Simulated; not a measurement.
# PtS2: a single-point run

Aim: a sound single-point run of PtS2. The structure is shown as the input types it. The cell is built on a prototype (CdCl2 type) and needn't be the phase found in nature.

Method: density functional or hybrid calculation with the settings of its input, plane waves (as first typed).

4 further runs of the same task are left out: 1 for a known fault of the program, 3 that didn't finish.

**1. The system as given**

The structure is trigonal, space group R-3m (No. 166). Conventional cell: a = 3.529 Å, b = 3.529 Å, c = 16.569 Å, α = 90.00°, β = 90.00°, γ = 120.00°. Pt (site symmetry -3m) has 6 S at 2.39 Å as nearest neighbours. S (site symmetry 3m) has 3 Pt at 2.39 Å as nearest neighbours.

As a file:

```cif
data_structure
_symmetry_space_group_name_H-M 'P 1'
_symmetry_Int_Tables_number 1
_cell_length_a 5.8869
_cell_length_b 5.8869
_cell_length_c 5.8869
_cell_angle_alpha 34.882
_cell_angle_beta 34.882
_cell_angle_gamma 34.882
_cell_volume 59.56
loop_
_atom_site_label
_atom_site_type_symbol
_atom_site_fract_x
_atom_site_fract_y
_atom_site_fract_z
_atom_site_occupancy
Pt1 Pt 0.00000 0.00000 0.00000 1
S1 S 0.25830 0.25830 0.25830 1
S2 S 0.74170 0.74170 0.74170 1
```

**2. The calculation**

File input.yaml:

```yaml
crystal:
  lattice:
    - [1.7644429029, 1.018701585, 5.5230462153]
    - [-1.7644429029, 1.018701585, 5.5230462153]
    - [0.0, -2.0374031699, 5.5230462153]
  atoms:
    - { symbol: Pt, position: [0.0, 0.0, 0.0] }
    - { symbol: S, position: [0.2583047871, 0.2583047871, 0.2583047871] }
    - { symbol: S, position: [0.7416952129, 0.7416952129, 0.7416952129] }
kpoints:
  mp_grid: { grid: [6, 6, 6] }
hamiltonian:
  xc: pbesol
scf:
  occupations: { method: fixed }
  n_extra_bands: 4
  convergence: { dr2_threshold: 1.0 }
  max_iter: 64
output:
  forces: true
  stress: true
  eigenvalues: true
```

On the command line:

```console
$ dft run input.yaml --threads 4 --pin off --max-ram 3686MiB --backend cpu --events-out ev --progress --plain --runs-dir out
```

Q: Will this input give a usable result? If not, why, and what should change?

The program finished normally, with warnings (force scf threshold loose, stress scf threshold loose). Its log warns: «scf.convergence.dr2_threshold = 1e0 eV is looser than this run's default, which is 1e-7 eV or tighter. The error in the forces grows as the threshold's square root ...»

The threshold asked is loose, but the program put off the close and ended at dr2 = 5.1e-8, so little accuracy was lost here.

Run again and compare: delete scf.convergence.dr2_threshold (the default then holds).

Run times: of two timed runs behind this (inputs of 3 atoms), the shorter took 4.2 s of wall time and the longer 5.7 s, on 4 threads (processor not recorded). Of these: PBEsol single point, 4.2 s. The program was a development build.
